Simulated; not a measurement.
# Notes on LiCaB$_{2}$

```xyz
16
Lattice="7.0884 0.1116 0.2598 0.0532 3.5217 -0.0876 0.3480 -0.2464 9.7877" Properties=species:S:1:pos:R:3 pbc="T T T"
B     1.8096    0.7655    4.3736
B     2.4500    2.4538    9.0182
B     5.1485    0.9145    0.9396
B     5.5800    2.6374    5.7423
Li    7.1269    1.0246    6.1204
Li    3.6714    2.7714    1.3151
Li    3.8872    0.5845    8.6845
Li    7.1398    2.6429    3.7957
B     4.8088    0.8598    6.9084
B     6.0067    2.6722    1.6387
B     1.4138    0.7582    8.2193
B     2.5959    2.5459    2.9205
Ca    0.7510    0.7008    1.4014
Ca    3.0583    2.5364    6.1962
Ca    4.9190    0.9512    3.8243
Ca    6.5445    2.4938    8.5571
```

Method: PBE, no spin polarisation; PAW, plane waves to 420 eV, 3×5×2 Γ-centred mesh, fermi-dirac occupations (width 0.0142 eV), atoms fixed.

Formation energy: 0.61 eV an atom against the elements' usual phases (free molecules for gases, crystals otherwise, with no correction for O₂ or N₂), so at this geometry it isn't bound against them. Relaxing would lower it.
Stress: The pressure is -5.5 GPa (compression positive), so with the atoms held at these fractions the cell would first shrink; the forces are large, so a full relaxation may end otherwise. The principal stresses -9.1, -7.3, -0.2 GPa differ, so its shape would change too.
At the Fermi level: It is a metal, with about 8.9 states/eV a cell as the mean within 0.25 eV of the Fermi level, mostly B p (81 %).
Contacts: Li–B at 1.95 Å: least valence density 0.25 e/Å³ and ELF 0.11 there. B–B at 2.08 Å: least valence density 0.52 e/Å³ and ELF 0.88 there. Ca–B at 2.51 Å: least valence density 0.24 e/Å³ and ELF 0.17 there. Both are smooth PAW fields, read partly inside the augmentation spheres.
Charges: Bader charges in e: Li +0.82, Ca +1.28 to +1.32, B -1.26 to -0.93. In the mean Ca gives up most and B takes most.

Origin: a cell with some sites substituted, so it need not be a known compound. Caveats: the k mesh is coarse if the cell is a metal; atoms or cell far from equilibrium.

Cost: the run behind this (16 atoms in its input) took 2.4 min of wall time on 2 threads (processor not recorded). The program was a development build.
